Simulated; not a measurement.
Na3Sb in the BiF3 structure, relaxed with r2SCAN, was run in a plane-wave code under altered settings. All numbers are computed, without spin polarisation but where a row says otherwise.

```yaml
crystal:
  lattice:
    - [0.00000, 3.73085, 3.73085]
    - [3.73085, 0.00000, 3.73085]
    - [3.73085, 3.73085, 0.00000]
  atoms:
    - { symbol: Na, position: [0.25000, 0.25000, 0.25000] }
    - { symbol: Na, position: [0.75000, 0.75000, 0.75000] }
    - { symbol: Na, position: [0.50000, 0.50000, 0.50000] }
    - { symbol: Sb, position: [0.00000, 0.00000, 0.00000] }
```

The base run's other keys:
```yaml
kpoints:
  mp_grid: { grid: [4, 4, 4] }
hamiltonian:
  xc: hse06
scf:
  occupations: { method: fixed }
  n_extra_bands: 5
```

It takes 13 iterations with 2085 plane waves at 420 eV and 8 k points, and leaves a mean stress of +0.13 GPa. The gap over this mesh is 1.093 eV. It ran on 4 threads of Arm Neoverse V1, on a shared host.

Outcomes, with energy and stress as changes against the base:
```tsv
setting	outcome	ΔF (meV/atom)	Δ mean stress (GPa)	gap on the mesh (eV)	iterations	wall time
PBE hybrid, exx coeff 1.0, omega 0.3 1/Å	converged	–	-1.0	2.457	19	16 s
hamiltonian.xc: hf	converged	–	+1.7	5.910	21	16 s
scf.mixing.ndim: 2	converged	0.0	0.0	1.093	14	11 s
kpoints.mp_grid.grid: [8, 8, 1]	converged, warned	+240	+1.3	1.012	16	26 s
```
A dash marks a value that wasn't obtained or can't be compared. Stress is positive in compression. Its mean hides that meshes of lower symmetry stress the axes unequally. The base took 12 s.

- PBE hybrid, exx coeff 1.0, omega 0.3 1/Å. That is 100 % exact exchange, screened with ω = 0.3 1/Å, against HSE06's 25 % screened at 0.208 1/Å. The mean stress moves by -1.0 GPa and the gap on the mesh by +1.364 eV (to 2.457). Totals of different functionals aren't comparable.
- hamiltonian.xc: hf. The mean stress moves by +1.7 GPa and the gap on the mesh by +4.817 eV (to 5.910). It's another functional on the same cell, so totals aren't comparable.
- kpoints.mp_grid.grid: [8, 8, 1]. The free energy moves by +240 meV an atom, the mean stress by +1.3 GPa and the gap on the mesh by -0.081 eV (to 1.012). The mesh breaks the crystal's symmetry, so the stress, and any force that symmetry no longer fixes, lose it too. The mesh is too coarse. Warned: symmetry narrowed by mesh.

Within 1 meV an atom, 0.1 GPa and 0.005 eV of the base stay: scf.mixing.ndim: 2.

Spin-orbit coupling is left out, which matters wherever the heavy atoms make up the band edges.

The stress of a hybrid is loosely converged in these runs.

The meshes of the hybrids are coarse, so their gaps aren't converged to the digits shown.
